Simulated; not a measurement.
These are results of an electronic-structure code, DFT PBE, scalar-relativistic, plane waves, PAW, not measurements. All cells share a 420 eV cutoff and Γ-centred k meshes spaced at most about 0.3 Å⁻¹ (about 0.25 or finer for metals, 2π included). Collinear spin in cells that started with moments and kept them past the coarse steps, no spin elsewhere.

Temperature and zero-point effects are left out. All come from trial cells, and lower structures may exist.

Question: Which of these relaxed structures of Gd3S is the lowest in energy?
A.

```
Gd S
1.0
     4.64697    0.00000    0.00000
     0.00000    4.64697    0.00000
     0.00000    0.00000    4.64697
Gd S
3 1
Direct
  0.00000 0.50000 0.50000
  0.50000 0.00000 0.50000
  0.50000 0.50000 0.00000
  0.00000 0.00000 0.00000
```

B.

```
Gd S
1.0
     0.00000    3.73691    3.73691
     3.73691    0.00000    3.73691
     3.73691    3.73691    0.00000
Gd S
3 1
Cartesian
  0.0000 0.0000 0.0000
  5.6054 5.6054 5.6054
  1.8685 1.8685 1.8685
  3.7369 3.7369 3.7369
```

Answer: A. It has space group Pm-3m (No. 221); the next, B, with the BiF3 (D0_3) type, space group Fm-3m (No. 225), lies 214 meV/atom higher. Largest moments: A 7.2 μB, B 7.4 μB. Counting Gd atoms around S (those within 1.25 times the shortest such distance or 1.15 times the sum of covalent radii; a plus sign parts nearer from farther groups), the lowest has S 12 and the next has S 8+6.

The 4f shell of Gd is treated without a Hubbard U, which places its levels poorly. Another magnetic order may lie lower. Cells relaxed within their symmetry can be saddle points. Some structure types and database cells were kept out of the candidates from the start, so a known form may be missing.

Two of the runs behind this (PBE cell relaxation; inputs of 4 atoms) took 4.1 min of wall time each, on one thread of Arm Neoverse N1. Launch command: `dft run input.yaml --threads 1 --pin off --max-ram 2560MiB --backend cpu --events-out ev --progress --plain --runs-dir out`. The hosts were shared, so the times are rough. The program was a development build.
